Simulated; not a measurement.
An input:

```yaml
crystal:
  lattice:
    - [2.7654675909, 0.0, 0.0]
    - [-1.3827337954, 2.394965187, 0.0]
    - [0.0, 0.0, 4.3569756451]
  atoms:
    - { symbol: Os, position: [0.3333333333, 0.6666666667, 0.25] }
    - { symbol: Os, position: [0.6666666667, 0.3333333333, 0.75] }
hamiltonian:
  xc: rpbe
  pseudopotentials:
    kind: paw_fr
    paw:
      Os: "pseudopotentials/Os.paw"
basis:
  ecutwfc: 420
  fft_grid_basis: typed
kpoints:
  mp_grid: { grid: [13, 13, 7], shift: [0, 0, 0] }
magnetization:
  noncollinear: true
  spin_orbit: true
scf:
  occupations: { method: fermi_dirac, width: 0.1 }
```

and its output:

```
Engine: dft, x86_64-unknown-linux-gnu
Pseudopotentials: kind: paw_fr
Pseudopotential: Os, paw_fr, valence charge 16, recommended cutoff 420 eV (normal) 
Functional definition: RPBE
  parameter kappa = 0.804
  parameter beta = 0.06672455060314922
  exchange = rpbe_x(kappa = kappa, mu = beta*pi^2/3)
  correlation = pbe_c(beta = beta)
non-collinear run that drives no moment, with spin-orbit: no starting moment large enough to seed its density (crystal.atoms[].spin), no starting occupations that ask for one, no magnetisation constraint and no magnetic field, so the semilocal B_xc is pinned to zero
Crystal: 2 atoms, lattice volume = 28.857 Å³
Basis set: ecut = 420 eV, 579 PW (Γ)
Bands: 40, of which v1, the nominal top of the filled ones, is band 32 counted from 1 (31 counted from 0)
Symmetry: 24 space group operations + 24 with time reversal
Magnetic group: BNS 194.264 (UNI 1494), of the structure as read, at distance tolerance 3.1e-5 Å
k-points: 84 of 1183
Projection manifold: j_resolved (fully-relativistic pseudo-atomic orbitals)
Non-local potential: Os, projectors of the file, l = 0: 3, l = 1: 4, l = 2: 4, l = 3: 2
PAW form: soft (Blöchl's): semilocal exchange-correlation on the pseudo side does not see the compensation charge
PAW frozen core: Os, regenerated for the run's functional, and the local potential with it (the file was generated under x = pbe(κ = 0.804, μ = 0.2195149727645171), c = pbe(β = 0.06672455060314922))
PAW one-centre angular grid: Os, 590 points (default); XC on 64 Gauss nodes
Initial density: superposition of atomic densities (chi_scale 0.1, normalization cell)
Initial wavefunctions: pseudopotential atomic-orbital guess
Functional: x = rpbe, c = pbe(β = 0.06672455060314922)
SCF iter   1: F=—  HF=-22854.212313 eV  |F-HF|=—  |Δ(HF+E_count)|=         —  Δρ=5.76e-2  dr2=8.46e-1  dr2_m=0.00e0 (ungated)  ethr=3.10e-3  |M|=0.00e0 ∫|m|=0.00e0 μB  |m|>n=0.0e0 m-floor=0.0e0 τ_xc=0.0e0  β_m=0.30  ⟨swp⟩=6.5  Hψ=7526  notcnv=0
SCF iter   2: F=—  HF=-22854.064188 eV  |F-HF|=—  |Δ(HF+E_count)|=   1.48e-1  Δρ=4.18e-2  dr2=4.31e-1  dr2_m=0.00e0 (ungated)  ethr=2.64e-3  |M|=0.00e0 ∫|m|=0.00e0 μB  |m|>n=0.0e0 m-floor=0.0e0 τ_xc=0.0e0  β_m=0.65  ⟨swp⟩=2.0  Hψ=2216  notcnv=0
SCF iter   3: F=—  HF=-22853.937881 eV  |F-HF|=—  |Δ(HF+E_count)|=   1.26e-1  Δρ=3.06e-3  dr2=8.43e-4  dr2_m=0.00e0 (ungated)  ethr=1.35e-3  |M|=0.00e0 ∫|m|=0.00e0 μB  |m|>n=0.0e0 m-floor=0.0e0 τ_xc=0.0e0  β_m=0.77  ⟨swp⟩=2.6  Hψ=3007  notcnv=0
SCF iter   4: F=—  HF=-22853.938649 eV  |F-HF|=—  |Δ(HF+E_count)|=   7.68e-4  Δρ=4.95e-4  dr2=5.62e-5  dr2_m=0.00e0 (ungated)  ethr=2.63e-6  |M|=0.00e0 ∫|m|=0.00e0 μB  |m|>n=0.0e0 m-floor=0.0e0 τ_xc=0.0e0  β_m=0.76  ⟨swp⟩=2.0  Hψ=3004  notcnv=0
SCF iter   5: F=—  HF=-22853.938642 eV  |F-HF|=—  |Δ(HF+E_count)|=   6.63e-6  Δρ=5.15e-5  dr2=2.47e-7  dr2_m=0.00e0 (ungated)  ethr=1.76e-7  |M|=0.00e0 ∫|m|=0.00e0 μB  |m|>n=0.0e0 m-floor=0.0e0 τ_xc=0.0e0  β_m=0.76  ⟨swp⟩=3.0  Hψ=3104  notcnv=0
SCF iter   6: F=-22853.938642 eV  HF=-22853.938642 eV  |F-HF|=3.04e-9  |Δ(HF+E_count)|=   1.19e-7  Δρ=9.94e-6  dr2=1.38e-8  dr2_m=0.00e0 (ungated)  ethr=3.13e-10  |M|=0.00e0 ∫|m|=0.00e0 μB  |m|>n=0.0e0 m-floor=0.0e0 τ_xc=0.0e0  ⟨swp⟩=2.0  Hψ=3378  notcnv=0
SCF 1 converged in 6 iterations: F = -22853.938642 eV  dr2 = 1.38e-8
SCF converged after 6 iterations
Magnetization: |M| = 0.0000 μB,  M = (+0.0000, +0.0000, +0.0000) μB
Absolute magnetization: 0.0000 μB (∫|m|)
  site 0: m = (+0.0000, +0.0000, +0.0000) μB, |m| = 0.0000 μB  (R = 1.11 Å)
  site 1: m = (+0.0000, +0.0000, +0.0000) μB, |m| = 0.0000 μB  (R = 1.11 Å)
Free energy (F): -22853.938642 eV
Harris-Foulkes:  -22853.938642 eV  (|F-HF|=3.04e-9)
Internal energy: -22853.896093 eV  (E = F + TS)
E sigma→0 (E₀):  -22853.917368 eV
Entropy (-TS):   -0.042549 eV (-21.275 meV/atom)
Fermi energy:    25.286216 eV
--- Per-component energies (eV) ---
  E_band       = -162.137977
  E_kinetic    = 1122.313878
  E_local      = -1620.047125  (includes V_loc(G=0)·N_el)
  E_nonlocal   = -22.977182
  E_hartree    = 668.070221
  E_xc         = -533.690339
  E_vxc        = -567.911456  (∫ρ·V_xc dr)
  E_paw        = -18095.070494  (= ΣΔE_a)
  E_vpaw       = -409.652211  (= ΣTr[D̂ρ^β])
  E_aug_tail   = -0.000129  (compensation charges beyond the density's cutoff)
  E_ewald      = -4372.446087
  E_core_change = -0.048835  (= ΣΔE_core)
  E_smearing   = -0.042549  (= −TS)
  E_closure    = 0.000000  (closes the sum)
  Σ components = -22853.938642   (vs F -22853.938642, Δ=0.00e0)
```

A run of the calculation behind this (2 atoms in its input) took 1.5 s of wall time on 4 threads (processor not recorded). The program was a development build.
